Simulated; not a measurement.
**CaSiBH: relaxation**

Launch command:

```bash
dft run input.yaml --threads 2 --pin off --max-ram 2560MiB --backend cpu --events-out ev --progress --plain --runs-dir out
```

Input:

```yaml
crystal:
  lattice:
    - [3.876392, 0.0, 0.0]
    - [-1.938196, 3.357057, 0.0]
    - [0.0, 0.0, 4.51284]
  atoms:
    - { symbol: H, position: [0.6667, 0.3333, 0.925] }
    - { symbol: Si, position: [0.3333, 0.6667, 0.4337] }
    - { symbol: B, position: [0.6667, 0.3333, 0.5568] }
    - { symbol: Ca, position: [0.0, 0.0, 0.0] }
  symmetry: { tolerance: 0.0003 }
kpoints:
  mp_grid: { grid: [8, 8, 6], shift: [0, 0, 0] }
magnetization:
  spin_polarized: false
scf:
  occupations: { method: fermi_dirac, width: 0.0303 }
  lower_state_search: "off"
hamiltonian:
  pseudopotentials: { kind: paw }
  xc: pbe
basis:
  ecutwfc: 420
  fft_grid_basis: typed
relax:
  max_steps: 40
  cell: { p_target: 0.0 }
output:
  forces: true
  stress: true
  eigenvalues: true
  bader: true
  populations: true
  elf: true
  write_potential: true
  volumetric_format: npy
  dos:
    e_range: [-12, 8]
    de: 0.05
    projected: { site_lists: { B: [B], Ca: [Ca], H: [H], Si: [Si] } }
checkpoint:
  read: saved_state
```

Origin of the cell: a known structure type with other elements, at an estimated volume, so it need not be a known compound.

The saved state is a converged single point of the same cell.

Steps («new basis» is an SCF on plane waves selected anew at the same cell):

```json
{"step": "1", "ΔF (meV/atom)": "0.0", "max force component (eV/Å)": "1.649", "P (GPa)": "-11.15", "volume (Å³)": "58.73", "SCF iterations": "5", "step was": "accepted"}
{"step": "2", "ΔF (meV/atom)": "-183.1", "max force component (eV/Å)": "0.920", "P (GPa)": "-1.92", "volume (Å³)": "52.54", "SCF iterations": "7", "step was": "accepted"}
{"step": "3", "ΔF (meV/atom)": "-189.3", "max force component (eV/Å)": "2.026", "P (GPa)": "7.35", "volume (Å³)": "49.13", "SCF iterations": "7", "step was": "accepted"}
{"step": "4", "ΔF (meV/atom)": "-219.0", "max force component (eV/Å)": "0.687", "P (GPa)": "-1.19", "volume (Å³)": "52.15", "SCF iterations": "7", "step was": "accepted"}
{"step": "5", "ΔF (meV/atom)": "-222.9", "max force component (eV/Å)": "0.473", "P (GPa)": "-0.12", "volume (Å³)": "51.71", "SCF iterations": "6", "step was": "accepted"}
{"step": "6", "ΔF (meV/atom)": "-226.0", "max force component (eV/Å)": "0.216", "P (GPa)": "-0.01", "volume (Å³)": "51.82", "SCF iterations": "5", "step was": "accepted"}
{"step": "7", "ΔF (meV/atom)": "-226.5", "max force component (eV/Å)": "0.006", "P (GPa)": "0.06", "volume (Å³)": "51.91", "SCF iterations": "5", "step was": "accepted"}
{"step": "8", "ΔF (meV/atom)": "-226.5", "max force component (eV/Å)": "0.000", "P (GPa)": "0.00", "volume (Å³)": "51.94", "SCF iterations": "4", "step was": "accepted"}
{"step": "9", "ΔF (meV/atom)": "-225.9", "max force component (eV/Å)": "0.002", "P (GPa)": "-0.04", "volume (Å³)": "51.94", "SCF iterations": "6", "step was": "new basis"}
{"step": "10", "ΔF (meV/atom)": "-225.9", "max force component (eV/Å)": "0.001", "P (GPa)": "0.00", "volume (Å³)": "51.93", "SCF iterations": "4", "step was": "accepted"}
{"step": "11", "ΔF (meV/atom)": "-225.9", "max force component (eV/Å)": "0.001", "P (GPa)": "0.00", "volume (Å³)": "51.93", "SCF iterations": "5", "step was": "new basis"}
```

Step 1, with forces in eV/Å:

```xyz
4
Lattice="3.876 0.000 0.000 -1.938 3.357 0.000 0.000 0.000 4.513" Properties=species:S:1:pos:R:3:forces:R:3 pbc="T T T" step=1
H     1.938    1.119    4.174    0.000    0.000   -1.649
Si    0.000    2.238    1.957    0.000    0.000    1.189
B     1.938    1.119    2.513    0.000    0.000    1.203
Ca    0.000    0.000    0.000    0.000    0.000   -0.744
```

Step 2, with forces in eV/Å:

```xyz
4
Lattice="3.684 0.000 0.000 -1.842 3.191 0.000 0.000 0.000 4.470" Properties=species:S:1:pos:R:3:forces:R:3 pbc="T T T" step=2
H     1.842    1.064    4.005    0.000    0.000   -0.920
Si    0.000    2.127    2.137    0.000    0.000   -0.852
B     1.842    1.064    2.617    0.000    0.000    0.873
Ca    0.000    0.000   -0.196    0.000    0.000    0.899
```

Step 3, with forces in eV/Å:

```xyz
4
Lattice="3.535 0.000 0.000 -1.767 3.061 0.000 0.000 0.000 4.540" Properties=species:S:1:pos:R:3:forces:R:3 pbc="T T T" step=3
H     1.767    1.020    3.876    0.000    0.000    1.851
Si    0.000    2.041    2.124    0.000    0.000    0.348
B     1.767    1.020    2.712    0.000    0.000   -2.026
Ca    0.000    0.000   -0.015    0.000    0.000   -0.173
```

Step 4, with forces in eV/Å:

```xyz
4
Lattice="3.622 0.000 0.000 -1.811 3.137 0.000 0.000 0.000 4.591" Properties=species:S:1:pos:R:3:forces:R:3 pbc="T T T" step=4
H     1.811    1.046    4.023    0.000    0.000   -0.687
Si    0.000    2.091    2.130    0.000    0.000    0.371
B     1.811    1.046    2.680    0.000    0.000    0.523
Ca    0.000    0.000   -0.038    0.000    0.000   -0.207
```

Step 5, with forces in eV/Å:

```xyz
4
Lattice="3.621 0.000 0.000 -1.810 3.136 0.000 0.000 0.000 4.555" Properties=species:S:1:pos:R:3:forces:R:3 pbc="T T T" step=5
H     1.810    1.045    3.934    0.000    0.000   -0.123
Si    0.000    2.090    2.169    0.000    0.000   -0.291
B     1.810    1.045    2.637    0.000    0.000    0.473
Ca    0.000    0.000   -0.016    0.000    0.000   -0.059
```

Step 6, with forces in eV/Å:

```xyz
4
Lattice="3.615 0.000 0.000 -1.808 3.131 0.000 0.000 0.000 4.579" Properties=species:S:1:pos:R:3:forces:R:3 pbc="T T T" step=6
H     1.808    1.044    3.972    0.000    0.000   -0.123
Si    0.000    2.087    2.162    0.000    0.000   -0.073
B     1.808    1.044    2.681    0.000    0.000    0.216
Ca    0.000    0.000   -0.043    0.000    0.000   -0.021
```

Step 11, with forces in eV/Å:

```xyz
4
Lattice="3.615 0.000 0.000 -1.808 3.131 0.000 0.000 0.000 4.587" Properties=species:S:1:pos:R:3:forces:R:3 pbc="T T T" step=11
H     1.808    1.044    3.978    0.000    0.000    0.000
Si    0.000    2.087    2.161    0.000    0.000    0.001
B     1.808    1.044    2.700    0.000    0.000    0.000
Ca    0.000    0.000   -0.052    0.000    0.000    0.000
```

| Item | Value |
| --- | --- |
| Free energy lowered by | 225.9 meV/atom |
| Volume change | -11.58 % |
| Final pressure | 0.00 GPa |
| Relaxation steps listed | 11 |
| Gap on the mesh | 0.40 eV |

Caveats: the relaxation held the start's symmetry, so the end may be a saddle point.

It ran for 79 s of wall time on 2 CPU thread(s) of a shared host, from a saved density.
